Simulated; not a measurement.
Level of theory: DFT PBE, scalar-relativistic, plane waves, PAW, and for the lanthanide a 4f-in-core norm-conserving potential. All cells share a 660 eV cutoff and Γ-centred k meshes spaced at most about 0.3 Å⁻¹ (about 0.25 or finer for metals, 2π included). No spin polarisation in the final relaxations.

All energies are static (0 K, no zero-point motion).

Two relaxed structures of Nd2H3:

1.

```yaml
crystal:
  lattice:
    - [4.95808, 0.00000, 0.00000]
    - [-2.47904, 4.29382, 0.00000]
    - [0.00000, 0.00000, 3.97773]
  atoms:
    - { symbol: Nd, position: [0.33333, 0.66667, 0.50000] }
    - { symbol: Nd, position: [0.66667, 0.33333, 0.00000] }
    - { symbol: H, position: [0.82083, 0.17917, 0.50000] }
    - { symbol: H, position: [0.82083, 0.64166, 0.50000] }
    - { symbol: H, position: [0.35834, 0.17917, 0.50000] }
```

2.

```yaml
crystal:
  lattice:
    - [-1.74273, 3.17073, 3.26495]
    - [1.74273, -3.17073, 3.26495]
    - [1.74273, 3.17073, -3.26495]
  atoms:
    - { symbol: Nd, position: [0.75264, 0.25264, 0.50000] }
    - { symbol: Nd, position: [0.24736, 0.74736, 0.50000] }
    - { symbol: H, position: [0.00000, 0.00000, 0.00000] }
    - { symbol: H, position: [0.31033, 0.50000, 0.81033] }
    - { symbol: H, position: [0.68967, 0.50000, 0.18967] }
```

Question: Which is lower in energy, and by how much?

Answer: Cell 2 is lower, by 16 meV/atom. Cell 1 has space group P-6m2 (No. 187), 16.9 Å³/atom and no gap on its mesh; cell 2 has space group Immm (No. 71), 14.4 Å³/atom and no gap. Counting H atoms around Nd (those within 1.25 times the shortest such distance or 1.15 times the sum of covalent radii, 1.27 where that leaves under three), cell 1 has Nd 6 and cell 2 has Nd 8. The denser one is the lower, and pressure would at first widen the difference. In cell 1, around Nd on its first site lie 6 H at 2.48 Å; Nd on its second site has 6 H at 2.39 Å; H has 2 H at 2.29 Å, 4 Nd at 2.39–2.48 Å and 2 H at 2.67 Å. In cell 2, Nd has 2 H at 2.38 Å and 6 H at 2.55–2.68 Å; around H on a site of symmetry mmm lie 4 Nd at 2.38 Å and 4 H at 2.63 Å; H on a site of symmetry m2m has 1 H at 2.41 Å, 6 Nd at 2.55–2.68 Å and 2 H at 2.63 Å. Both come from invented guesses. A third cell relaxed alike, in P-4m2, lies 169 meV/atom below the lower of the two.

With hydrogen, zero-point motion can shift such differences by 10 meV/atom or more. With atoms moved at random, P-6m2 came back. Other cells relaxed within their symmetry can be saddle points.

The lanthanide is trivalent by construction, without f bands, f moments or other valences.

Cost: 3 of the runs behind this (PBE cell relaxation; inputs of 5 atoms) took 1.9 to 3.6 min of wall time each, on one thread of Arm Neoverse V1. Launch command: `dft run input.yaml --threads 1 --pin off --max-ram 2560MiB --backend cpu --events-out ev --progress --plain --runs-dir out`. The hosts were shared with other jobs. The program was a development build.
